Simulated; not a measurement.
# SnPbSe2: a single-point run

Wanted: a converged single-point run for SnPbSe2, and a check of what comes out. The structure is shown as the input types it. The cell is built on a prototype (ordering on rocksalt) and needn't be the phase found in nature.

Method: density functional or hybrid calculation with the settings of its input, plane waves (as first typed).

1 further run of the same task is left out (it didn't finish).

## Step 1: Starting point

Symmetry: P4/mmm, No. 123, tetragonal system. Conventional cell: a = 4.308 Å, b = 4.308 Å, c = 6.115 Å, α = 90.00°, β = 90.00°, γ = 90.00°. Sn (site symmetry 4/mmm) has 6 Se at 3.05 to 3.06 Å as nearest neighbours. Around Se (site symmetry 4/mmm) lie 4 Pb at 3.05 Å and 2 Sn at 3.06 Å. Pb (site symmetry 4/mmm) is surrounded by 6 Se at 3.05 to 3.06 Å. Se (site symmetry 4/mmm) has 4 Sn at 3.05 Å and 2 Pb at 3.06 Å as nearest neighbours.

Coordinates:

```cif
data_structure
_symmetry_space_group_name_H-M 'P 1'
_symmetry_Int_Tables_number 1
_cell_length_a 4.3083
_cell_length_b 4.3083
_cell_length_c 6.1147
_cell_angle_alpha 90.000
_cell_angle_beta 90.000
_cell_angle_gamma 90.000
_cell_volume 113.50
loop_
_atom_site_label
_atom_site_type_symbol
_atom_site_fract_x
_atom_site_fract_y
_atom_site_fract_z
_atom_site_occupancy
Sn1 Sn 0.00000 0.00000 0.00000 1
Se1 Se 0.00000 0.00000 0.50000 1
Pb1 Pb 0.50000 0.50000 0.50000 1
Se2 Se 0.50000 0.50000 0.00000 1
```

## Step 2: The calculation

Input file input.yaml:

```yaml
crystal:
  lattice:
    - [4.3083058983, 0.0, 0.0]
    - [0.0, 4.3083058983, 0.0]
    - [0.0, 0.0, 6.1147028166]
  atoms:
    - { symbol: Sn, position: [0.0, 0.0, 0.0] }
    - { symbol: Se, position: [0.0, 0.0, 0.5] }
    - { symbol: Pb, position: [0.5, 0.5, 0.5] }
    - { symbol: Se, position: [0.5, 0.5, 0.0] }
kpoints:
  mp_grid: { grid: [4, 4, 4] }
hamiltonian:
  xc: pbe
scf:
  occupations: { method: fermi_dirac, width: 0.02 }
  n_extra_bands: 5
  mixing: { beta: 0.005 }
  max_iter: 96
output:
  forces: true
  stress: true
  eigenvalues: true
```

Run with:

```sh
$ dft run input.yaml --threads 4 --pin off --max-ram 3686MiB --backend cpu --events-out ev --progress --plain --runs-dir out
```

Q: Will this input give a usable result? If not, why, and what should change?

This run ends as converged. That alone doesn't make the input a sound one.

Look at the input: scf.mixing.beta is 0.005. The risk: mixing too weak. Here it converged all the same; such a setting changes the road, not the converged state.

To check: delete scf.mixing.beta (the default then holds).

Time and hardware: of two timed runs behind this (inputs of 4 atoms), the shorter took 2.5 s of wall time and the longer 8.6 s, on 4 threads of Arm Neoverse N1. Among them: PBE single point, 2.5 s. The hosts were shared, and the program was a development build.
